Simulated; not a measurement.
Relaxed sheet of Ta2N (a trial structure of the M2X type):

```
Ta N
1.0
     3.07080    0.00000    0.00000
    -1.53540    2.65939    0.00000
     0.00000    0.00000   30.00000
Ta N
2 1
Direct
  0.33333 0.66667 0.53929
  0.66667 0.33333 0.46071
  0.00000 0.00000 0.50000
```

Method: DFT PBE+D3(BJ), scalar-relativistic, plane waves, PAW. Cutoff 420 eV; k points 15×15×1 on the computed 3-atom cell (Γ-centred); Gaussian smearing, width 0.10 eV; no spin polarisation. No periodic images along c.

Atoms relax at each strain; stress is positive in compression. Unstrained: gap none (metal or semimetal), thickness 2.357 Å.

(1) How does it respond to strain along x (y held) of -2, +2, +5 %?

Spin-orbit coupling is left out, which matters for the bands of heavy elements. Spin polarisation was left out, and a magnetic state may lie lower.

Answers

(1)
| strain (%) | ΔE (meV/cell) | σxx (N/m) | σyy (N/m) | gap | thickness (Å) |
| --- | --- | --- | --- | --- | --- |
| -2 | 21.3 | 3.69 | 0.86 | none (metal or semimetal) | 2.398 |
| +2 | 21.1 | -3.93 | -0.92 | none (metal or semimetal) | 2.327 |
| +5 | 119.6 | -8.76 | -2.13 | none (metal or semimetal) | 2.283 |

Wall times with 3 atoms in the input, where recorded: PBE+D3(BJ) cell relaxation, 55 s on one thread of Arm Neoverse V2; PBE+D3(BJ) relaxation (3 runs), 84 to 96 s each on one thread (processor not recorded). This isn't a like-for-like benchmark. Some hosts were shared, and the program was a development build.
